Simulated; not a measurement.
# Formation energy of LaTe (CsCl-type structure)

Level of theory: DFT, PBE, scalar-relativistic, no spin polarisation; plane waves to 420 eV with PAW datasets, Γ-centred 10×10×10 mesh, 0.05 eV Gaussian smearing; PAW files: the program's generated set soft_2.

This is a trial structure; measured cells of the compound in the Crystallography Open Database are in space group Fm-3m (rock salt).

Symmetry: Pm-3m, No. 221, cubic system. The conventional cell has a = 3.938 Å, b = 3.938 Å, c = 3.938 Å, α = 90.00°, β = 90.00°, γ = 90.00°. Around La (site symmetry m-3m) lie 8 Te at 3.41 Å. Around Te (site symmetry m-3m) lie 8 La at 3.41 Å. (Neighbours are counted to 15 % beyond the shortest distance.)

The elements were computed in their standard states with the same datasets, cutoff and functional. Absolute energies hang on the potentials; compare differences alone.

Energy of the relaxed cell (2 atoms, smearing extrapolated to zero): -13232.975 eV. Elements, in eV/atom: La -6250.096, Te -6979.958.

Q: What is the formation energy?

A: [-13232.975 − (1 × -6250.096 + 1 × -6979.958)] / 2 = -1.46 eV/atom, or -141 kJ per mole of atoms.

The value is for 0 K, without zero-point energy. A negative value shows stability against the elements alone, not against other compounds or structures.

The calculation's cell holds 27 valence electrons, an odd number. Without magnetic order each band takes two, so one stays part-filled and the crystal must be a metal. (Only strong correlation, outside this picture, could make a Mott insulator of it.) A formal count (La³⁺, Te²⁻) leaves 1 electron a formula unit beyond the anions' closed shells. It goes into the bands above the anion p states, which fits the metal found.

No spin–orbit coupling, a notable omission for heavy elements. Spin polarisation wasn't tried.

Time and hardware: the PBE single point behind this (2 atoms in its input) took 9.5 s on 2 threads of Arm Neoverse V2, with a peak memory of 0.39 GiB. The command was `dft run input.yaml --threads 2 --pin off --max-ram 2662MiB --backend cpu --events-out ev --progress --plain --runs-dir out`. The host was shared with other jobs. The program was a development build.
